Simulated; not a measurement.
## Stability of a relaxed cell of AlSi3C

Atoms and cell were relaxed at zero pressure (22.5 % in volume from the start). The relaxed cell:

```xyz
10
Lattice="1.9290 -4.3944 0.0000 1.9290 -1.7738 -4.0205 7.0577 3.0981 4.8837" Properties=species:S:1:pos:R:3 pbc="T T T"
Al    0.0000    0.0000    0.0000
Al    4.4933   -0.6481    2.4418
C     7.7045   -1.8591    1.6525
C     3.2112   -1.2110   -0.7893
Si    6.7400    0.3381    1.6525
Si    5.7755    1.2250    3.6627
Si    6.7400   -0.9722    3.6627
Si    4.1757   -3.4082   -0.7893
Si    3.2112   -2.5213    1.2209
Si    2.2467   -0.3241    1.2209
```

Space group R-3m (No. 166); conventional cell a = 4.799 Å, b = 4.799 Å, c = 13.041 Å, α = 90.00°, β = 90.00°, γ = 120.00°.

All energies were calculated with an electronic-structure code (r2SCAN; 500 eV; 5×5×5 Γ-centred mesh; fermi-dirac occupations of width 0.100 eV). Spin: none; no U, no spin-orbit coupling.

Where does it lie against the elements?

1.466 eV an atom at 0 K against the elements' lowest computed crystals and the free molecules of gases, with no empirical correction.

Is it stable against splitting into other phases?

Among the phases that we computed and relaxed alike, the lowest mixture with other formulas is 20 % Al + 40 % Si + 40 % SiC (shares of atoms). The cell lies 1585 meV an atom above it, so it would gain by splitting into them.

The start was: a known structure type with other elements put in, at an estimated volume. An invented cell need not be a known compound.

Caveats: differences under 20 meV an atom lie within the error of meshes and cutoff; the relaxation keeps the start's symmetry, so a distorted cell may lie lower; the k mesh is coarse if the cell is a metal.

Cost: the run behind this (10 atoms in its input) took 2.8 min of wall time on 2 threads of Arm Neoverse V2. The command was `dft run input.yaml --threads 2 --pin off --max-ram 3584MiB --backend cpu --events-out ev --progress --plain --runs-dir out`. The host was shared, and the program was a development build.
